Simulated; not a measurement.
The calculation used an electronic-structure code, DFT PBE, scalar-relativistic, plane waves, PAW. Several structures of Sr2Br were relaxed, and the powder pattern of one of them was computed from 10° to 70° in 2θ (λ = 1.5406 Å; lines under 1 % are left out).

Cu Kα1 powder pattern (kinematic, no thermal factors).
```tsv
2θ (°)	relative intensity
15.36	29
21.78	16
22.22	8
27.12	15
31.00	51
31.31	100
34.76	8
38.47	8
41.65	9
44.40	19
45.33	9
47.26	2
48.14	3
49.98	4
50.19	4
50.83	3
52.81	2
55.33	39
55.93	19
57.59	2
58.36	3
62.50	3
64.61	6
65.33	12
66.85	1
67.56	1
69.23	1
69.75	3
```

Question: Which structure gives it?
A.

```cif
data_structure
_symmetry_space_group_name_H-M 'P6/mmm'
_symmetry_Int_Tables_number 191
_cell_length_a 6.4560
_cell_length_b 6.4560
_cell_length_c 4.1507
_cell_angle_alpha 90.000
_cell_angle_beta 90.000
_cell_angle_gamma 120.000
_cell_volume 149.83
loop_
_atom_site_label
_atom_site_type_symbol
_atom_site_symmetry_multiplicity
_atom_site_Wyckoff_symbol
_atom_site_fract_x
_atom_site_fract_y
_atom_site_fract_z
_atom_site_occupancy
Sr1 Sr 2 c 0.33333 0.66667 0.00000 1
Br1 Br 1 a 0.00000 0.00000 0.00000 1
```

B.

```cif
data_structure
_symmetry_space_group_name_H-M 'P4/mmm'
_symmetry_Int_Tables_number 123
_cell_length_a 5.7658
_cell_length_b 5.7658
_cell_length_c 3.9981
_cell_angle_alpha 90.000
_cell_angle_beta 90.000
_cell_angle_gamma 90.000
_cell_volume 132.91
loop_
_atom_site_label
_atom_site_type_symbol
_atom_site_symmetry_multiplicity
_atom_site_Wyckoff_symbol
_atom_site_fract_x
_atom_site_fract_y
_atom_site_fract_z
_atom_site_occupancy
Sr1 Sr 2 e 0.00000 0.50000 0.50000 1
Br1 Br 1 a 0.00000 0.00000 0.00000 1
```

C.

```cif
data_structure
_symmetry_space_group_name_H-M 'Pmmn:1'
_symmetry_Int_Tables_number 59
_cell_length_a 4.0926
_cell_length_b 7.6967
_cell_length_c 8.1617
_cell_angle_alpha 90.000
_cell_angle_beta 90.000
_cell_angle_gamma 90.000
_cell_volume 257.09
loop_
_atom_site_label
_atom_site_type_symbol
_atom_site_symmetry_multiplicity
_atom_site_Wyckoff_symbol
_atom_site_fract_x
_atom_site_fract_y
_atom_site_fract_z
_atom_site_occupancy
Sr1 Sr 4 e 0.00000 0.75064 0.28898 1
Br1 Br 2 a 0.00000 0.00000 0.95920 1
```

Answer: B. Its strongest line, at 2θ = 31.31°, has d = λ/(2 sin θ) = 2.855 Å and is the (1 1 1) reflection of the conventional P4/mmm cell with a = 5.766 Å, c = 3.998 Å. The others have their strongest lines at 35.2° (A); 33.8° (C).

The cells needn't be stable.
